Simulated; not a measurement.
All numbers below come from an electronic-structure code, DFT PBE, scalar-relativistic, plane waves, PAW. Each cell gets a short relaxation within its symmetry: 420 eV, a coarse mesh through Γ, smearing of 0.2 eV, at most 16 steps to 0.08 eV/Å and 0.8 GPa. No spin polarisation. Energies are free energies per atom, good to about 0.1 eV/atom between metallic cells, end volumes are rough, and groups of ends are read at 0.1 Å.

Two trial cells of Ge4S3, not yet relaxed:

A.

```cif
data_structure
_symmetry_space_group_name_H-M 'C222'
_symmetry_Int_Tables_number 21
_cell_length_a 6.4082
_cell_length_b 7.5351
_cell_length_c 7.2808
_cell_angle_alpha 90.000
_cell_angle_beta 90.000
_cell_angle_gamma 90.000
_cell_volume 351.56
loop_
_atom_site_label
_atom_site_type_symbol
_atom_site_symmetry_multiplicity
_atom_site_Wyckoff_symbol
_atom_site_fract_x
_atom_site_fract_y
_atom_site_fract_z
_atom_site_occupancy
Ge1 Ge 8 l 0.49357 0.72332 0.70087 1
S1 S 4 i 0.00000 0.00000 0.15561 1
S2 S 2 b 0.50000 0.00000 0.00000 1
```

B.

```cif
data_structure
_symmetry_space_group_name_H-M 'Pmm2'
_symmetry_Int_Tables_number 25
_cell_length_a 3.8500
_cell_length_b 3.8500
_cell_length_c 22.3000
_cell_angle_alpha 90.000
_cell_angle_beta 90.000
_cell_angle_gamma 90.000
_cell_volume 330.54
loop_
_atom_site_label
_atom_site_type_symbol
_atom_site_symmetry_multiplicity
_atom_site_Wyckoff_symbol
_atom_site_fract_x
_atom_site_fract_y
_atom_site_fract_z
_atom_site_occupancy
Ge1 Ge 1 d 0.50000 0.50000 0.46910 1
Ge2 Ge 1 a 0.00000 0.00000 0.33270 1
Ge3 Ge 1 b 0.00000 0.50000 0.40090 1
Ge4 Ge 1 d 0.50000 0.50000 0.67980 1
Ge5 Ge 1 a 0.00000 0.00000 0.81610 1
Ge6 Ge 1 c 0.50000 0.00000 0.74800 1
Ge7 Ge 1 d 0.50000 0.50000 0.12200 1
Ge8 Ge 1 c 0.50000 0.00000 0.05380 1
S1 S 1 c 0.50000 0.00000 0.52290 1
S2 S 1 c 0.50000 0.00000 0.27890 1
S3 S 1 b 0.00000 0.50000 0.62600 1
S4 S 1 b 0.00000 0.50000 0.87000 1
S5 S 1 b 0.00000 0.50000 0.17580 1
S6 S 1 a 0.00000 0.00000 0.00000 1
```

Question: Does the order of the two change on relaxation?

Answer: As given, B is lower by 0.88 eV/atom. Relaxed, B is lower by 0.25 eV/atom, so the order holds. A goes from C222 at 25.1 Å³/atom to C222 at 26.0 Å³/atom and gains 0.70 eV/atom. B goes from Pmm2 at 23.6 Å³/atom to Pmm2 at 25.9 Å³/atom and gains 0.07 eV/atom. The closest pair in A goes from Ge–S at 1.98 Å to Ge–S at 2.29 Å. At the end: counting S atoms around Ge (those within 1.25 times the shortest such distance or 1.15 times the sum of covalent radii; a plus sign parts nearer from farther groups; the shortest distance is added where it is long for a bond; a slash parts the counts of unlike sites), A has Ge 1+1 and B has Ge 2/8 from 3.9 Å. B holds Ge–Ge nets (shortest 2.48 Å); in A the shortest Ge–Ge distance is 2.70 Å, near bonding range too.

Weakly bound directions are ill-defined at this level, which has no dispersion term (Pmm2), and this can change margins and order among such cells.

Run times: of two of the runs behind this (PBE cell relaxation; inputs of 7 to 14 atoms), the shorter needed 1.9 min of wall time and the longer 3.4 min, on one thread of Intel Xeon Platinum 8259CL (Skylake/Cascade Lake). Launch command: `dft run input.yaml --threads 1 --pin off --max-ram 2560MiB --backend cpu --events-out ev --progress --plain --runs-dir out`. The hosts were shared with other jobs. The program was a development build.
